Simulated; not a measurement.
The elements of this relaxed trial crystal are hidden behind letters.

```
lattice vectors (Å)
  -2.2454    2.2454    9.5546
   2.2454   -2.2454    9.5546
   2.2454    2.2454   -9.5546
fractional positions
X 0.6699 0.6699 0.0000
X 0.3301 0.3301 0.0000
Z 0.0000 0.0000 0.0000
Q 0.5909 0.0909 0.5000
Q 0.2500 0.7500 0.5000
Q 0.9091 0.4091 0.5000
```

Level of theory: DFT PBE, scalar-relativistic, plane waves, PAW. Plane waves to 420 eV, a 12×12×12 mesh through Γ for the 6-atom cell and 0.02 eV Gaussian smearing; no spin polarisation.

```
Space group                                 : I-4m2 (No. 119)
Conventional cell                           : a = 4.491 Å, c = 19.109 Å
Volume per atom                             : 32.11 Å³
Density                                     : 4.60 g/cm³
Energy over the elements                    : −0.148 eV/atom
Gap on the 12×12×12 mesh of the 6-atom cell : 0.56 eV
```

Energies are uncorrected and count from the elements' standard states at the same level.

Problem. X is a p-block element of period 3, Z is a p-block element of period 5 and Q is a p-block element of period 5. Which elements are they?

Solution. X = Al, Z = In, Q = Sb, so the formula is Al2InSb3. Density times volume gives a mean mass of 4.60 × 32.11/1.6605 = 89.0 u per atom, and this set has 89.0 u. Around Al lie 4 Sb at 2.71–2.72 Å; In has 4 Sb at 2.84 Å; around Sb on a site of symmetry 2mm lie 2 Al at 2.71 Å and 2 In at 2.84 Å; 1 more site not described. Other sets within the hints have nearly the same mass, so mass alone doesn't settle it; this one was computed.

Spin–orbit coupling, which can matter for Sb, is left out. Kohn–Sham gaps at this level usually fall short of measured ones. The missing spin–orbit coupling can work the other way here. Symmetry constrained the relaxation, so the result can be a saddle point.

Wall times with 6 atoms in the input, where recorded: PBE single point, 2.8 s; PBE cell relaxation, 42 s. They ran on 4 threads of Intel Xeon 6975P-C (Granite Rapids). Launch command: `dft run input.yaml --threads 4 --pin off --max-ram 8192MiB --backend cpu --events-out ev --progress --plain --runs-dir out`. This isn't a like-for-like benchmark. The hosts were shared with other jobs. The program was a development build.
